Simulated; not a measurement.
Input deck for the program, then the block of the output on the nuclei.

The cell is a COD entry, relaxed with PBE at fixed cell and then changed (volume scaled by 0.94, ions relaxed).

```yaml
crystal:
  lattice:
    - [9.1983135608, 0.0, 0.0]
    - [0.0, 2.8701872985, 0.0]
    - [0.0, 0.0, 4.7901760716]
  atoms:
    - { symbol: V, position: [0.1390973075, 0.25, 0.0767755623], spin: 1.0 }
    - { symbol: V, position: [0.8609026925, 0.75, 0.9232244377], spin: 1.0 }
    - { symbol: V, position: [0.3609026925, 0.75, 0.5767755623], spin: 1.0 }
    - { symbol: V, position: [0.6390973075, 0.25, 0.4232244377], spin: 1.0 }
    - { symbol: O, position: [0.7702608768, 0.25, 0.1440125956] }
    - { symbol: O, position: [0.2297391232, 0.75, 0.8559874044] }
    - { symbol: O, position: [0.7297391232, 0.75, 0.6440125956] }
    - { symbol: O, position: [0.2702608768, 0.25, 0.3559874044] }
    - { symbol: O, position: [0.9690037513, 0.25, 0.7987313273] }
    - { symbol: O, position: [0.0309962487, 0.75, 0.2012686727] }
    - { symbol: O, position: [0.5309962487, 0.75, 0.2987313273] }
    - { symbol: O, position: [0.4690037513, 0.25, 0.7012686727] }
magnetization:
  spin_polarized: true
kpoints:
  mp_grid: { grid: [4, 12, 8] }
scf:
  occupations: { method: fermi_dirac, width: 0.05 }
hamiltonian:
  xc: pbe
  pseudopotentials: { kind: paw }
output:
  forces: true
  stress: true
  populations: true
  efg:
    quadrupole_moments_barn: { V: -0.052, O: -0.02558 }
    contact_densities: true
  write_density: true
  write_potential: true
  elf: true
  volumetric_format: npy
relax:
  f_tol: 0.02
  max_steps: 60
```

```sh
dft run input.yaml --threads 4 --pin off --max-ram 8192MiB --backend cpu --events-out ev --progress --plain --runs-dir out
```

The run relaxes the ions first, and the block belongs to the relaxed positions.

Of the output, the block on the nuclei alone is shown; the set-up, the SCF iterations, energies, forces and stress are cut. One atom of each set with nearly equal values is shown.

```
--- PAW observables at the nuclei: V_zz in 10²¹ V/m², potentials from the cell's mean, atoms counted from 1 ---
  atom   1  V  V_zz =    +2.036305   η = 0.1872   by run symmetry: allowed   C_q = -2.5604 MHz
            electrostatic potential = -2689.369742 V   contact ρ = 66008.945525 e/Å³   contact ρ_s (e/Å³): all electrons -0.562926, valence +1.233841
  atom   5  O  V_zz =    -2.420815   η = 0.2287   by run symmetry: allowed   C_q = +1.4973 MHz
            electrostatic potential = -623.551975 V   contact ρ = 2157.769093 e/Å³   contact ρ_s (e/Å³): all electrons -0.089325, valence -0.198269
  atom   9  O  V_zz =    +0.639947   η = 0.9029   by run symmetry: allowed   C_q = -0.3958 MHz
            electrostatic potential = -623.822488 V   contact ρ = 2158.827163 e/Å³   contact ρ_s (e/Å³): all electrons -0.011582, valence -0.045033
```

The relaxation (6 steps) took 3.2 min of wall time (13 min of CPU time) and 1.6 GiB at its peak, on 4 threads of Arm Neoverse V1 (aarch64; 8 cores open to the job, memory cap 8.0 GiB, no GPU), a shared host with a load of 0.3 a core.

With no gap above 0.1 eV, as in a metal, the gradients converge slowly in k; expect changes of a tenth or more on a denser mesh. Semilocal functionals can leave a metal where correlation in the d or f shell opens a gap in the real compound, and that would change the values at and beside V. All moments are parallel here, as the start or the cell imposes; many such compounds order antiparallel, where fields and spin densities carried over to other atoms largely cancel. The magnetic order is the one that the run reached from its start moments, not necessarily the measured one (the real compound may not order at all).
